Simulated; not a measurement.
Theory: DFT PBE, scalar-relativistic, plane waves, PAW. All cells share a 420 eV cutoff and Γ-centred k meshes spaced about 0.3 Å⁻¹ or finer (0.25 for metals, 2π included). No spin polarisation.

Relaxed structures of Al2InN3, with energies over the first row. Coordination counts N atoms around Al and In (those within 1.25 times the shortest such distance or 1.15 times the sum of covalent radii).

```tsv
#	form	sites	V (Å³/atom)	coordination	ΔE (meV/atom)
1	I-4m2	Al 4e; In 2a; N 4f, 2c	12.3	Al 4, In 4	0
2	P6_3mc	Al 2b, 2b; In 2b; N 2b, 2b, 2b	12.4	Al 4, In 4	36
3	P3m1	Al 1b, 1c; In 1a; N 1a, 1b, 1c	12.4	Al 4, In 4	50
```

A further structure, relaxed alike:

```cif
data_structure
_symmetry_space_group_name_H-M 'P 1'
_symmetry_Int_Tables_number 1
_cell_length_a 5.6722
_cell_length_b 5.6722
_cell_length_c 5.2498
_cell_angle_alpha 90.000
_cell_angle_beta 90.000
_cell_angle_gamma 59.806
_cell_volume 145.99
loop_
_atom_site_label
_atom_site_type_symbol
_atom_site_fract_x
_atom_site_fract_y
_atom_site_fract_z
_atom_site_occupancy
Al1 Al 0.16512 0.49159 0.00043 1
Al2 Al 0.50841 0.83488 0.00043 1
Al3 Al 0.83488 0.50841 0.50043 1
Al4 Al 0.49159 0.16512 0.50043 1
In1 In 0.82207 0.17793 0.99572 1
In2 In 0.17793 0.82207 0.49572 1
N1 N 0.83363 0.53665 0.86438 1
N2 N 0.46335 0.16637 0.86438 1
N3 N 0.20165 0.79835 0.91466 1
N4 N 0.79835 0.20165 0.41466 1
N5 N 0.16637 0.46335 0.36438 1
N6 N 0.53665 0.83363 0.36438 1
```

Task: Place it among the others.

Result: It is the lowest, 64 meV/atom below row 1, with space group Cmc2_1 (No. 36) and 12.2 Å³/atom. Counting N atoms around Al and In, this cell and row 1 both have Al 4, In 4. Around Al lie 4 N at 1.90–1.92 Å; around In lie 4 N at 2.18–2.20 Å; N on a site of symmetry 1 has 3 Al at 1.90–1.92 Å and 1 In at 2.18 Å; N on a site of symmetry m has 2 Al at 1.91 Å and 2 In at 2.19–2.20 Å.

With atoms moved at random, the further cell came back. Row 1, row 2 and row 3 had no clear such test and can be saddle points. Some candidate types were left out of the draw beforehand, so a known form may be missing.

Timing: 4 of the runs behind this (PBE cell relaxation; inputs of 6 to 12 atoms) took 95 s to 3 min of wall time each, on one thread of Intel Xeon at 2.5 GHz (Skylake/Cascade Lake). Launch command: `dft run input.yaml --threads 1 --pin off --max-ram 2560MiB --backend cpu --events-out ev --progress --plain --runs-dir out`. The hosts were shared, and the program was a development build.
